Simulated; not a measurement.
A crystal relaxed with r2SCAN in a PAW code has space group Imm2 (No. 44) and a = 3.869 Å, b = 11.606 Å, c = 5.469 Å.

```csv
atom,site,x,y,z
Xx,4d,0.5000,0.1666,0.5000
P,4d,0.0000,0.1665,0.2500
Ga,2a,0.0000,0.0000,0.9999
P,2b,0.5000,0.0000,0.7502
```

The r2SCAN gap is indirect, 1.92 eV (Γ to X), below the direct gap of 2.23 eV at X. The HSE06 gap is indirect, 2.28 eV (Γ to T), below the direct gap of 2.61 eV at X. The lowest empty level at X lies only 2 meV higher, so the place of the conduction bottom isn't settled. Meshes: r2SCAN 8×8×8, HSE06 4×4×4.

Problem. Which element is Xx?
A. In
B. Al
C. B
D. Tl

Solution. B. Xx is Al: an ordered 6-atom cell of Al2GaP3 on the zincblende lattice (Imm2). Al has 4 P at 2.37 Å; P has 1 Ga at 2.37 Å and 3 Al at 2.37 Å; Ga has 4 P at 2.37 Å; P has 2 Ga at 2.37 Å and 2 Al at 2.37 Å.

Simulation only: spin-unpolarised, and no claim that this is the phase found in nature.

The meshes of the hybrids are coarse, so their gaps aren't converged to the digits shown.

Run times: 6 timed runs behind this (inputs of 6 atoms) took 6.8 to 62 s of wall time each (median 29 s), on 4 threads of Intel Xeon Platinum 8488C (Sapphire Rapids). The hosts were shared, so the times are rough. The program was a development build.
